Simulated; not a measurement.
ScIr3 on several prototypes, a ranking of structure types by relaxed energy

Program: the Python package of the program (0.2.0).

Interactive session:
```pycon
>>> import dft as az
>>> import numpy as np
>>> import spglib
>>> def fe3al(A, B, a):
...     return (
...         az.Lattice.fcc(a)
...         .space_group(225)
...         .atom(A, [0, 0, 0])
...         .atom(B, [0.5, 0.5, 0.5])
...         .atom(B, [0.25, 0.25, 0.25])
...         .primitive()
...     )
...
>>> def cu3au(first, second, a):
...     return (
...         az.Lattice.cubic(a)
...         .space_group(221)
...         .atom(first, [0, 0, 0])
...         .atom(second, [0, 0.5, 0.5])
...     )
...
>>> def reo3(a_site, b_site, a):
...     return (
...         az.Lattice.cubic(a)
...         .space_group(221)
...         .atom(a_site, [0, 0, 0])
...         .atom(b_site, [0.5, 0, 0])
...     )
...
>>> def run_phase(name, crystal):
...     calc = (
...         crystal.calculation()
...         .functional("PBEsol")
...         .basis(450)
...         .scf(tolerance=1e-07)
...         .kpoints(spacing=0.27)
...         .occupations("cold", width=0.1)
...         .stress()
...         .band_table()
...     )
...     calc = calc.relax(force_tolerance=0.03, max_steps=60, cell=True)
...     return calc.run(threads=1)
...
>>> def relaxed_twice(name, crystal):
...     # the second pass draws mesh and plane waves anew for the relaxed cell
...     first = run_phase(name, crystal)
...     again = az.Crystal(lattice=az.Lattice.of(first.lattice.cell_ang))
...     for site in first.report["lattice"]["sites"]:
...         again = again.atom(site["symbol"], site["position_frac"])
...     return run_phase(name, again)
...
>>> def space_group(outcome):
...     sites = outcome.report["lattice"]["sites"]
...     kinds = sorted({site["symbol"] for site in sites})
...     cell = (outcome.lattice.cell_ang, [site["position_frac"] for site in sites], [kinds.index(site["symbol"]) for site in sites])
...     return spglib.get_spacegroup(cell, symprec=0.01)
...
>>> def pressure_gpa(outcome):
...     return float(np.trace(outcome.report["stress_gpa"]) / 3)
...
>>> def volume_per_atom(outcome):
...     return abs(np.linalg.det(outcome.lattice.cell_ang)) / len(outcome.lattice.sites)
...
>>> # a is a first guess in angstrom
>>> phases = {}
>>> phases["Fe3Al"] = fe3al("Sc", "Ir", 6.23)
>>> phases["Cu3Au"] = cu3au("Sc", "Ir", 3.93)
>>> phases["ReO3"] = reo3("Sc", "Ir", 4.29)
>>> done = {}
>>> for name, crystal in phases.items():
...     try:
...         done[name] = relaxed_twice(name, crystal)
...     except az.NonConvergedError as error:
...         print(name, "did not converge:", str(error)[:120])
...
DeckWarning: relax.cell: scf.convergence.dr2_threshold = 1e-7 eV (the SCF's general default) is looser than the 4e-10 eV advised for a relaxation that steers and ends on the stress (1e-10 eV for each [...]
>>> energy = {name: o.report["energy_sigma0_ev"] / len(o.lattice.sites) for name, o in done.items()}
>>> lowest = min(energy.values())
>>> rows = [(name, len(o.lattice.sites), 1000 * (energy[name] - lowest), space_group(o), pressure_gpa(o), volume_per_atom(o)) for name, o in done.items()]
>>> rows.sort(key=lambda row: row[2])
>>> print("| phase | atoms | dE (meV/atom) | space group | P (GPa) | V (A^3/atom) |")
| phase | atoms | dE (meV/atom) | space group | P (GPa) | V (A^3/atom) |
>>> print("| --- | --- | --- | --- | --- | --- |")
| --- | --- | --- | --- | --- | --- |
>>> for row in rows:
...     print(f"| {row[0]} | {row[1]:d} | {row[2]:.1f} | {row[3]} | {row[4]:.2f} | {row[5]:.3f} |")
...
| Cu3Au | 4 | 0.0 | Pm-3m (221) | -0.01 | 14.784 |
| Fe3Al | 4 | 534.8 | Fm-3m (225) | -0.00 | 15.284 |
| ReO3 | 4 | 3222.5 | Pm-3m (221) | 0.01 | 25.182 |
>>> print("order:", " < ".join(row[0] for row in rows))
order: Cu3Au < Fe3Al < ReO3
```

For the metals among these phases the mesh is modest: differences between phases can be off by up to 40 meV an atom. Pressure is positive in compression. Spin-orbit coupling, which matters for elements this heavy, is left out. Warnings are shown shortened and without file and line. The cells are built on prototypes, so most aren't the phase found in nature. Rows bear the name of their start, and a relaxation keeps or raises the symmetry. Differences under about 40 meV an atom lie within the error of mesh and functional. Timing: 48 s on 1 thread of Intel(R) Xeon(R) Platinum 8488C (Sapphire Rapids), with other jobs on the host, peak memory 0.53 GiB.

(Lines on the test bed's own set-up are left out of the output.)
